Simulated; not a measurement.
An input:

```yaml
crystal:
  lattice:
    - [2.3259104458, 0.0, 0.0]
    - [0.0, 2.3259104458, 0.0]
    - [0.0, 0.0, 2.3259104458]
  atoms:
    - { symbol: Fe, position: [0.0, 0.0, 0.0], spin: 2.467 }
hamiltonian:
  xc: revpbe
  pseudopotentials:
    kind: paw
    paw:
      Fe: "pseudopotentials/Fe.paw"
basis:
  ecutwfc: 420
  fft_grid_basis: typed
kpoints:
  mp_grid: { grid: [15, 15, 15], shift: [0, 0, 0] }
magnetization:
  spin_polarized: true
scf:
  occupations: { method: fermi_dirac, width: 0.05 }
  lower_state_search: "off"
output:
  stress: true
  write_density: true
  write_potential: true
  elf: true
  volumetric_format: npy
```

and its output:

```
Engine: dft, x86_64-unknown-linux-gnu
Pseudopotentials: kind: paw
Pseudopotential: Fe, paw, valence charge 16, recommended cutoff 420 eV (normal) 
Functional definition: revPBE
  parameter kappa = 1.245
  parameter beta = 0.06672455060314922
  exchange = pbe_x(kappa = kappa, mu = beta*pi^2/3)
  correlation = pbe_c(beta = beta)
Crystal: 1 atoms, lattice volume = 12.583 Å³
Basis set: ecut = 420 eV, 251 PW (Γ)
Bands: 14, of which v1, the nominal top of the filled ones, is band 8 counted from 1 (7 counted from 0)
Symmetry: 48 space group operations
Space group: Pm-3m (ITA 221), of the structure as read, at distance tolerance 2.3e-5 Å
Magnetic group: BNS 221.92 (UNI 1594), of the structure as read, at distance tolerance 2.3e-5 Å
k-points: 120 of 3375
Non-local potential: Fe, projectors of the file, l = 0: 3, l = 1: 2, l = 2: 3, l = 3: 1
PAW form: soft (Blöchl's): semilocal exchange-correlation on the pseudo side does not see the compensation charge
PAW frozen core: Fe, regenerated for the run's functional, and the local potential with it (the file was generated under x = pbe(κ = 0.804, μ = 0.2195149727645171), c = pbe(β = 0.06672455060314922))
PAW one-centre angular grid: Fe, 590 points (default); XC on 64 Gauss nodes
Initial density: superposition of atomic densities (chi_scale 0.1, normalization cell)
Starting moments: Σ|m| = 2.467 μB on 1 of 1 site
Initial wavefunctions: pseudopotential atomic-orbital guess
Functional: x = revpbe(κ = 1.245, μ = 0.2195149727645171), c = pbe(β = 0.06672455060314922)
iter 1 solved again at ethr=1.64e-4 eV; its pass at ethr=3.10e-3 eV (dr2=2.62e-2 eV) is discarded
SCF iter   1: F=—  HF=-4482.872775 eV  |F-HF|=—  |Δ(HF+E_count)|=         —  Δρ=3.62e-2 (↑2.18e-2 ↓3.62e-2)  dr2=2.63e-2  dr2_m=8.61e-2  M=2.366 μB ∫|m|=2.375 μB  β_m=1.00  ethr=1.64e-4  ⟨swp⟩=1.0  Hψ=21765  notcnv=0
SCF iter   2: F=—  HF=-4482.992076 eV  |F-HF|=—  |Δ(HF+E_count)|=   1.19e-1  Δρ=1.62e-2 (↑8.94e-3 ↓1.62e-2)  dr2=2.22e-2  dr2_m=3.73e-3  M=2.326 μB ∫|m|=2.375 μB  β_m=1.00  ethr=1.64e-4  ⟨swp⟩=2.8  Hψ=7406  notcnv=0
SCF iter   3: F=—  HF=-4483.040625 eV  |F-HF|=—  |Δ(HF+E_count)|=   4.85e-2  Δρ=8.99e-3 (↑7.01e-3 ↓8.99e-3)  dr2=9.76e-3  dr2_m=3.26e-4  M=2.312 μB ∫|m|=2.375 μB  β_m=1.00  ethr=1.38e-4  ⟨swp⟩=2.3  Hψ=5795  notcnv=0  defer=8
SCF iter   4: F=—  HF=-4483.072277 eV  |F-HF|=—  |Δ(HF+E_count)|=   3.17e-2  Δρ=2.08e-3 (↑2.08e-3 ↓1.83e-3)  dr2=7.24e-4  dr2_m=1.38e-4  M=2.308 μB ∫|m|=2.377 μB  β_m=1.00  ethr=6.10e-5  ⟨swp⟩=2.1  Hψ=6392  notcnv=0  defer=18
SCF iter   5: F=—  HF=-4483.092460 eV  |F-HF|=—  |Δ(HF+E_count)|=   2.02e-2  Δρ=1.37e-3 (↑1.37e-3 ↓1.32e-3)  dr2=3.29e-4  dr2_m=4.71e-5  M=2.304 μB ∫|m|=2.376 μB  β_m=0.30  ethr=4.52e-6  ⟨swp⟩=2.3  Hψ=5440  notcnv=0  defer=18
SCF iter   6: F=—  HF=-4483.103443 eV  |F-HF|=—  |Δ(HF+E_count)|=   1.10e-2  Δρ=1.20e-3 (↑1.20e-3 ↓7.39e-4)  dr2=3.04e-5  dr2_m=8.61e-5  M=2.302 μB ∫|m|=2.375 μB  β_m=0.30  ethr=2.06e-6  ⟨swp⟩=2.2  Hψ=5196  notcnv=0  defer=18
Mixer restart at iter 6: flushing history
spin-set hold released at iteration 6 (site moments contracting): the magnetisation degrees of freedom join the quasi-Newton model from the next iteration; the mixer history was flushed
SCF iter   7: F=—  HF=-4483.109186 eV  |F-HF|=—  |Δ(HF+E_count)|=   5.74e-3  Δρ=9.97e-4 (↑9.97e-4 ↓8.59e-4)  dr2=6.93e-6  dr2_m=9.30e-5  M=2.301 μB ∫|m|=2.374 μB  β_m=0.65  ethr=1.90e-7  ⟨swp⟩=2.0  Hψ=5281  notcnv=0  defer=18
SCF iter   8: F=—  HF=-4483.115667 eV  |F-HF|=—  |Δ(HF+E_count)|=   6.48e-3  Δρ=6.94e-4 (↑2.53e-4 ↓6.94e-4)  dr2=1.14e-5  dr2_m=2.44e-5  M=2.297 μB ∫|m|=2.373 μB  β_m=0.82  ethr=4.33e-8  ⟨swp⟩=3.3  Hψ=7573  notcnv=0  defer=18
SCF iter   9: F=—  HF=-4483.115742 eV  |F-HF|=—  |Δ(HF+E_count)|=   7.48e-5  Δρ=9.96e-4 (↑9.96e-4 ↓4.66e-4)  dr2=1.65e-4  dr2_m=1.02e-5  M=2.295 μB ∫|m|=2.371 μB  β_m=0.58  ethr=4.33e-8  ⟨swp⟩=2.1  Hψ=5603  notcnv=0  defer=18  recentre
SCF iter  10: F=—  HF=-4483.115701 eV  |F-HF|=—  |Δ(HF+E_count)|=   4.08e-5  Δρ=1.42e-4 (↑7.33e-5 ↓1.42e-4)  dr2=5.05e-7  dr2_m=1.31e-6  M=2.296 μB ∫|m|=2.371 μB  β_m=0.79  ethr=4.33e-8  ⟨swp⟩=2.0  Hψ=5256  notcnv=0  defer=18
SCF iter  11: F=—  HF=-4483.115702 eV  |F-HF|=—  |Δ(HF+E_count)|=   5.12e-7  Δρ=4.00e-5 (↑3.56e-5 ↓4.00e-5)  dr2=6.29e-9  dr2_m=1.57e-7  M=2.295 μB ∫|m|=2.371 μB  β_m=0.90  ethr=6.25e-10  ⟨swp⟩=6.7  Hψ=20484  notcnv=0
iter 12 met the thresholds in force, and the SCF goes on: an eigenvalue changes by 0.78 meV, over its tolerance of 0.50 meV (output.eigenvalues, Limitations)
SCF iter  12: F=-4483.115702 eV  HF=-4483.115702 eV  |F-HF|=1.98e-8  |Δ(HF+E_count)|=   5.75e-8  Δρ=1.31e-5 (↑1.31e-5 ↓4.40e-6)  dr2=2.02e-8  dr2_m=3.15e-9  M=2.295 μB ∫|m|=2.371 μB  β_m=0.95  ethr=3.93e-11  ⟨swp⟩=6.3  Hψ=14015  notcnv=0
SCF iter  13: F=-4483.115702 eV  HF=-4483.115702 eV  |F-HF|=1.91e-11  |Δ(HF+E_count)|=   3.94e-9  Δρ=3.48e-7 (↑2.58e-7 ↓3.48e-7)  dr2=6.63e-13  dr2_m=1.02e-11  M=2.295 μB ∫|m|=2.371 μB  ethr=3.93e-11  ⟨swp⟩=4.8  Hψ=15442  notcnv=0
SCF 1 converged in 13 iterations: F = -4483.115702 eV  dr2 = 6.63e-13
SCF converged after 13 iterations
an eigenvalue changed by more than its tolerance at an iteration that met the thresholds in force, so the SCF went on 1 time: the last check found none over its tolerance
Magnetization: 2.2953 μB (9.1476 up, 6.8524 down)
Absolute magnetization: 2.3709 μB (∫|ρ↑−ρ↓|, with the PAW one-centre terms)
Spin contamination: 0.0307 ħ² per cell (⟨S²⟩ above its minimum at these occupations)
Per-site moments (μB) at R_I (Å): [(2.2711794988894582, 0.9594380588925)]
Free energy (F): -4483.115702 eV
Harris-Foulkes:  -4483.115702 eV  (|F-HF|=1.91e-11)
Internal energy: -4483.110164 eV  (E = F + TS)
E sigma→0 (E₀):  -4483.112933 eV
Entropy (-TS):   -0.005538 eV (-5.538 meV/atom)
Fermi energy:    16.645248 eV
--- Per-component energies (eV) ---
  E_band       = -242.616870
  E_kinetic    = 351.622552
  E_local      = -2273.976947  (includes V_loc(G=0)·N_el)
  E_nonlocal   = 220.998548
  E_hartree    = 956.337854
  E_xc         = -117.357020
  E_vxc        = -150.909125  (∫ρ·V_xc dr)
  E_paw        = -1372.301369  (= ΣΔE_a)
  E_vpaw       = -303.028513  (= ΣTr[D̂ρ^β])
  E_aug_tail   = 0.000928  (compensation charges beyond the density's cutoff)
  E_ewald      = -2248.400393
  E_core_change = -0.034316  (= ΣΔE_core)
  E_smearing   = -0.005538  (= −TS)
  E_closure    = 0.000000  (closes the sum)
  Σ components = -4483.115702   (vs F -4483.115702, Δ=0.00e0)
--- Stress (GPa, compression-positive) ---
       11.778436       0.000000       0.000000
        0.000000      11.778436       0.000000
        0.000000       0.000000      11.778436
  P = ⅓ Tr σ = 11.7784 GPa (117.784 kbar)
--- Band table (eV; the first three rows and the last of 240) ---
  k-point 0 ↑: bands = ["-71.5772", "-37.3060", "-37.3060", "-37.3060", "8.5525", "12.6085", "12.6085", "16.2395", "16.2395", "16.2395", "35.9007", "35.9007", "35.9007", "39.9339"]
  k-point 1 ↑: bands = ["-71.5742", "-37.3275", "-37.3042", "-37.3042", "8.6885", "12.6310", "12.6849", "16.1758", "16.1758", "16.2447", "34.3475", "36.0889", "36.0889", "39.9190"]
  k-point 2 ↑: bands = ["-71.5660", "-37.3880", "-37.2990", "-37.2990", "9.0856", "12.6951", "12.9083", "15.9991", "15.9991", "16.2591", "31.7222", "36.6394", "36.6394", "39.8741"]
  k-point 119 ↓: bands = ["-68.6973", "-35.0626", "-35.0619", "-35.0619", "14.7574", "14.8319", "14.8319", "19.5957", "19.5957", "28.6128", "29.2063", "29.6299", "29.6299", "34.8211"]
```

Launched by

```sh
dft run input.yaml --threads 2 --pin off --max-ram 5120MiB --backend cpu --events-out ev --progress --plain --runs-dir out
```

On 2 threads of AMD EPYC 9R45 (Zen 5) (shared host) this took about 1.4 s of wall time and 2.3 s of CPU time.
